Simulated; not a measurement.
input.yaml

```yaml
crystal:
  lattice:
    - [6.4587322821, 0.0, 0.0]
    - [-3.2293661411, 5.5934262326, 0.0]
    - [0.0, 0.0, 3.8679415979]
  atoms:
    - { symbol: Ca, position: [0.0, 1.0, 1.0] }
    - { symbol: Ca, position: [0.3333333333, 0.6666666667, 0.5] }
    - { symbol: Ca, position: [0.6666666667, 0.3333333333, 0.5] }
hamiltonian:
  xc: blyp
  pseudopotentials:
    kind: paw
    paw:
      Ca: "pseudopotentials/Ca.paw"
basis:
  ecutwfc: 420
  fft_grid_basis: typed
kpoints:
  mp_grid: { grid: [7, 7, 10], shift: [0, 0, 0] }
magnetization:
  spin_polarized: false
scf:
  occupations: { method: fermi_dirac, width: 0.1 }
  lower_state_search: "off"
output:
  stress: true
```

and its output:

```
Engine: dft, aarch64-unknown-linux-gnu
Pseudopotentials: kind: paw
Pseudopotential: Ca, paw, valence charge 10, recommended cutoff 420 eV (normal) 
Functional definition: BLYP
  parameter beta = 0.0042
  parameter a = 0.04918
  parameter b = 0.132
  parameter c = 0.2533
  parameter d = 0.349
  exchange = b88_x(beta = beta)
  correlation = lyp_c(a = a, b = b, c = c, d = d)
Crystal: 3 atoms, lattice volume = 139.735 Å³
Basis set: ecut = 420 eV, 2737 PW (Γ), exchange–correlation on 90×90×54 points (8 copies of the dense FFT grid, shifted against one another)
Bands: 19, of which v1, the nominal top of the filled ones, is band 15 counted from 1 (14 counted from 0)
Symmetry: 24 space group operations
Space group: P6/mmm (ITA 191), of the structure as read, at distance tolerance 5.2e-5 Å
k-points: 48 of 490
Non-local potential: Ca, projectors of the file, l = 0: 3, l = 1: 2, l = 2: 2
PAW form: soft (Blöchl's): semilocal exchange-correlation on the pseudo side does not see the compensation charge
PAW frozen core: Ca, regenerated for the run's functional, and the local potential with it (the file was generated under x = pbe(κ = 0.804, μ = 0.2195149727645171), c = pbe(β = 0.06672455060314922))
PAW one-centre angular grid: Ca, 110 points (default); XC on 64 Gauss nodes
Initial density: superposition of atomic densities (neutral atoms: chi_scale 0, normalization atom), corrected by the library's trained network
Initial wavefunctions: pseudopotential atomic-orbital guess
Functional: x = b88, c = lyp
SCF iter   1: F=—  HF=-5467.756198 eV  |F-HF|=—  |Δ(HF+E_count)|=         —  Δρ=3.02e-3  dr2=9.05e-3  ethr=1.77e-3  ⟨swp⟩=9.1  Hψ=11662  notcnv=0
automatic band count: the SCF goes on with 23 bands, as 19 were too few: the levels above may hold too much charge
SCF iter   2: F=—  HF=-5467.758580 eV  |F-HF|=—  |Δ(HF+E_count)|=   2.38e-3  Δρ=1.80e-3  dr2=4.51e-3  ethr=3.02e-5  ⟨swp⟩=1.9  Hψ=1741  notcnv=0
SCF iter   3: F=—  HF=-5467.760178 eV  |F-HF|=—  |Δ(HF+E_count)|=   1.60e-3  Δρ=3.77e-4  dr2=2.85e-4  ethr=1.50e-5  ⟨swp⟩=3.0  Hψ=1994  notcnv=0
SCF iter   4: F=—  HF=-5467.760402 eV  |F-HF|=—  |Δ(HF+E_count)|=   2.24e-4  Δρ=1.02e-4  dr2=3.43e-5  ethr=9.50e-7  ⟨swp⟩=2.2  Hψ=1431  notcnv=0
SCF iter   5: F=—  HF=-5467.760424 eV  |F-HF|=—  |Δ(HF+E_count)|=   2.18e-5  Δρ=3.16e-5  dr2=1.80e-6  ethr=1.14e-7  ⟨swp⟩=2.3  Hψ=1775  notcnv=0
SCF iter   6: F=—  HF=-5467.760426 eV  |F-HF|=—  |Δ(HF+E_count)|=   2.06e-6  Δρ=1.09e-5  dr2=2.81e-7  ethr=6.01e-9  ⟨swp⟩=2.5  Hψ=1917  notcnv=0
SCF iter   7: F=-5467.760426 eV  HF=-5467.760426 eV  |F-HF|=9.44e-9  |Δ(HF+E_count)|=   3.50e-7  Δρ=3.02e-6  dr2=2.26e-8  ethr=3.33e-10  ⟨swp⟩=4.9  Hψ=3402  notcnv=0
SCF 1 converged in 7 iterations: F = -5467.760426 eV  dr2 = 2.26e-8
SCF converged after 7 iterations
Free energy (F): -5467.760426 eV
Harris-Foulkes:  -5467.760426 eV  (|F-HF|=9.44e-9)
Internal energy: -5467.601744 eV  (E = F + TS)
E sigma→0 (E₀):  -5467.681085 eV
Entropy (-TS):   -0.158682 eV (-52.894 meV/atom)
Fermi energy:    4.747828 eV
--- Per-component energies (eV) ---
  E_band       = -540.221353
  E_kinetic    = 824.461046
  E_local      = -2645.876834  (includes V_loc(G=0)·N_el)
  E_nonlocal   = 193.432293
  E_hartree    = 890.545106
  E_xc         = -401.515871
  E_vxc        = -499.505415  (∫ρ·V_xc dr)
  E_paw        = -2597.479440  (= ΣΔE_a)
  E_vpaw       = -193.820851  (= ΣTr[D̂ρ^β])
  E_aug_tail   = -0.000017  (compensation charges beyond the density's cutoff)
  E_ewald      = -1731.221332
  E_core_change = 0.053305  (= ΣΔE_core)
  E_smearing   = -0.158682  (= −TS)
  E_closure    = 0.000000  (closes the sum)
  Σ components = -5467.760426   (vs F -5467.760426, Δ=0.00e0)
--- Stress (GPa, compression-positive) ---
       -1.074586       0.000000       0.000000
        0.000000      -1.074586       0.000000
        0.000000       0.000000      -0.952212
  P = ⅓ Tr σ = -1.0338 GPa (-10.338 kbar)
```

Command:

```sh
dft run input.yaml --threads 2 --pin off --max-ram 5120MiB --backend cpu --events-out ev --progress --plain --runs-dir out
```

On 2 threads of Arm Neoverse V1 (shared host) this took about 4.8 s of wall time and 9.4 s of CPU time.
